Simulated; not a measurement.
Ge₃N₄ at a changed volume — quadrupolar parameters

The cell is an entry of the Crystallography Open Database (COD), relaxed with PBE at fixed cell and then changed (volume scaled by 0.94, ions relaxed).

```
CELL_PARAMETERS angstrom
-3.36253 3.36253 3.36253
3.36253 -3.36253 3.36253
3.36253 3.36253 -3.36253
ATOMIC_POSITIONS crystal
Ge 0.25000 0.12500 0.87500
Ge 0.87500 0.25000 0.12500
Ge 0.75000 0.37500 0.62500
Ge 0.62500 0.75000 0.37500
Ge 0.12500 0.87500 0.25000
Ge 0.37500 0.62500 0.75000
N 0.53857 0.53857 0.53857
N 0.46143 0.50000 0.00000
N 0.50000 0.00000 0.96143
N 0.00000 0.46143 0.50000
N 0.96143 0.50000 0.00000
N 0.03857 0.03857 0.03857
N 0.00000 0.96143 0.50000
N 0.50000 0.00000 0.46143
```

Atoms are numbered from 1 in the order listed; like atoms form one site, named after its first atom.

Method: Kohn–Sham DFT, PBE, plane waves and PAW, scalar-relativistic, 420 eV cutoff, Γ-centred 6×6×6 k-points, Fermi–Dirac smearing 0.02 eV.

Conventions: |V_zz| ≥ |V_yy| ≥ |V_xx|, η = (V_xx − V_yy)/V_zz, C_Q = eQV_zz/h. Directions are in the Cartesian axes of the cell vectors above, for the atom listed; none is given where the gradient is under 0.02 or η is above 0.95.

| site | first atom | first shell | V_zz (10²¹ V/m²) | η | direction of V_zz (x, y, z) |
| --- | --- | --- | --- | --- | --- |
| Ge | 1 | 4 N at 1.83 Å | 1.85 | 0.00 | 1.00 0.00 0.00 |
| N | 7 | 3 Ge at 1.83 Å | -7.97 | 0.00 | 0.58 0.58 0.58 |

An axis of threefold or higher order runs through Ge and N, so V_zz lies along it and η is zero.

At this changed cell the PBE pressure is 13 GPa.

The relaxation (4 steps) took 19 s of wall time (69 s of CPU time) and 0.68 GiB at its peak, on 4 threads of Arm Neoverse V1 (aarch64; 8 cores open to the job, memory cap 8.0 GiB, no GPU), a shared host with a load of 0.6 a core.
